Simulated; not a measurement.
## Forms of Si3Cl2: one energy to predict

Level of theory: DFT PBE, scalar-relativistic, plane waves, PAW. Settings: cutoff 420 eV, Γ-centred meshes spaced at most about 0.3 Å⁻¹, and about 0.25 Å⁻¹ or finer for metals (2π included), Gaussian smearing. No spin polarisation.

All energies are static (0 K, no zero-point motion). Rows are sorted by volume; energies count from the lowest form computed. Coordination counts Cl atoms around Si (those within 1.25 times the shortest such distance or 1.15 times the sum of covalent radii; a plus sign parts nearer from farther groups; the shortest distance is added where it is long for a bond; a slash parts the counts of unlike sites).

| row | form | source | atoms | coordination | V (Å³/atom) | gap on mesh (eV) | ΔE (meV/atom) |
| --- | --- | --- | --- | --- | --- | --- | --- |
| 1 | P-42_1m | invented | 10 | Si 1/4+4 from 3.3 Å | 19.7 | 0.36 | 0 |
| 2 | R32 | invented | 5 | Si 2+2 from 2.6 Å | 19.9 | 0 | 744 |
| 3 | P2_1/m | invented | 10 | Si 1/5+1 from 3.6 Å | 28.9 | 0 | 31 |
| 4 | R-3m | invented | 5 | Si 6 from 2.6 Å/6 from 4.6 Å | 29.5 | 0 | ? |
| 5 | P-3m1 | invented | 5 | Si 4 from 4.8 Å/6 from 2.6 Å | 30.8 | 0 | 226 |
| 6 | C222_1 | invented | 10 | Si 1/2+2 from 3.8 Å | 42.9 | 1.40 | 94 |

The cell of row 4:

```cif
data_structure
_symmetry_space_group_name_H-M 'R-3m:H'
_symmetry_Int_Tables_number 166
_cell_length_a 3.8599
_cell_length_b 3.8599
_cell_length_c 34.2735
_cell_angle_alpha 90.000
_cell_angle_beta 90.000
_cell_angle_gamma 120.000
_cell_volume 442.22
loop_
_atom_site_label
_atom_site_type_symbol
_atom_site_symmetry_multiplicity
_atom_site_Wyckoff_symbol
_atom_site_fract_x
_atom_site_fract_y
_atom_site_fract_z
_atom_site_occupancy
Si1 Si 3 a 0.00000 0.00000 0.00000 1
Si2 Si 6 c 0.00000 0.00000 0.17345 1
Cl1 Cl 6 c 0.33333 0.66667 0.04183 1
```

Question: Estimate the missing energy, and say where the row ranks.

Answer: 225 meV/atom, which puts it above row 6 and level, within the accuracy, with row 5. Counting Cl atoms around Si, row 4 has Si 6 from 2.6 Å/6 from 4.6 Å and the lowest form (row 1) has Si 1/4+4 from 3.3 Å. Row 4 and the lowest form (row 1) both hold Si–Si nets.

An observed structure of this formula, if there is one, may be missing.

For metals, differences of a few meV/atom aren't resolved. Weakly bound directions are ill-defined at this level, which has no dispersion term (P-42_1m, P2_1/m, C222_1, R-3m, P-3m1), and this can change margins and order among such cells. Kohn–Sham gaps at this level usually fall short of measured ones. Cells relaxed within their symmetry can be saddle points. Some types were kept out of the candidates beforehand, so the set may lack a known form.
